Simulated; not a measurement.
Tl: reading a single point

```
CELL_PARAMETERS angstrom
0.00969 2.33807 2.32279
2.38920 -0.02314 2.35562
2.37304 2.35475 -0.00698
ATOMIC_POSITIONS crystal
Tl 0.87582 0.95630 0.08239
```

Single point with PBE, no spin polarisation. Cutoff 420 eV, PAW datasets, 7×6×7 (shifted by 0.5, 0, 0.5 steps) k mesh, fermi-dirac filling (width 0.0402 eV).

Question: What happens at the Fermi level?

Answer: It is a metal, with about 0.48 states/eV a cell as the mean within 0.25 eV of the Fermi level, mostly Tl p (72 %) and Tl s (25 %).

Question: What do density and ELF say about some of the short contacts?

Answer: Tl–Tl at 3.30 Å: least valence density 0.15 e/Å³ and ELF 0.19 there. These are pseudo-fields; inside the PAW spheres they differ from the all-electron ones.

Question: What does the stress say?

Answer: The pressure is 7.0 GPa (compression positive), so with the atoms held at these fractions the cell would first expand. The principal stresses 6.3, 7.1, 7.5 GPa differ, so its shape would change too.

Origin: a cell with some sites substituted, so it need not be a known compound. Caveats: the k mesh is coarse if the cell is a metal.

Cost: the run behind this took 6.9 s of wall time on 2 threads (processor not recorded). The program was a development build.
